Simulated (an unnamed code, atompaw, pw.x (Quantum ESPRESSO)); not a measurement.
Equation-of-state test of one PAW (atompaw) potential (Si (Z = 14))

* Element: silicon
* Generator: atompaw 4.2.0.5
* Type: PAW
* Functional: PBE
* Relativity: scalar-relativistic
* Frozen core: [Ne]
* Valence charge: 4
* Reference configuration: 3s2 3p2
* Partial waves: 3s (bound): rc 1.65 bohr; 3s channel at 1.7 Ry: rc 1.65 bohr; 3p (bound): rc 2.45 bohr; 3p channel at 0.2 Ry: rc 2.45 bohr
* Local potential: bessel scheme, radius 1.85 bohr
* Core correction: smooth core density matched at 2.30 bohr
* Augmentation charge: sinc compensation charge, radius 2.35 bohr; PAW radius 2.45 bohr; waves and projectors: custom polynom2 7 10 vanderbiltortho

Crystal test: bcc Si in pw.x 7.5, no spin, 15³ k-points, Fermi–Dirac smearing 0.01 Ry, cutoffs 40/400 Ry. The reference is all-electron LAPW (unnamed code) with the same functional, mesh and smearing; V0 and B0 come from Birch–Murnaghan fits to the pressures at five volumes. Errors are pseudo minus all-electron; Δ is the rms difference of the E(V) curves that follow from these fits, minima aligned, over ±6 % about the mean V0. Mesh and smearing are coarse, so the numbers serve the comparison and aren't converged zero-temperature values; the lattice is a test structure that the element need not adopt.

| V (Å³/atom) | P all-electron (GPa) | P pseudo (GPa) |
| --- | --- | --- |
| 13.863 | 5.77 | 18.65 |
| 14.228 | 2.88 | 14.63 |
| 14.593 | 0.35 | 11.10 |
| 14.958 | -1.86 | 7.99 |
| 15.323 | -3.80 | 5.24 |

All-electron: a0 = 3.083 Å (V0 = 14.65 Å³/atom), B0 = 93.0 GPa.

Pseudopotential: mean pressure error (GPa): +10.85. The pressure does not cross zero within the volumes sampled, so no fit is given. This is a poor potential for the solid.

Task: At the middle volume, how do free energy and pressure move when the wave cutoff is lowered (ecutrho held at 400 Ry)?

Result:

```csv
cutoff (Ry),shift of F (meV/atom),shift of P (GPa)
18,+33.4,-0.73
24,+7.3,-0.25
32,+2.1,+0.09
```

The run at the middle volume (120 k-points, 6 iterations) took about 4.3 s on one core of a shared host (AMD EPYC 9R45 96-Core Processor, 96 threads, 376 GiB, load 54).
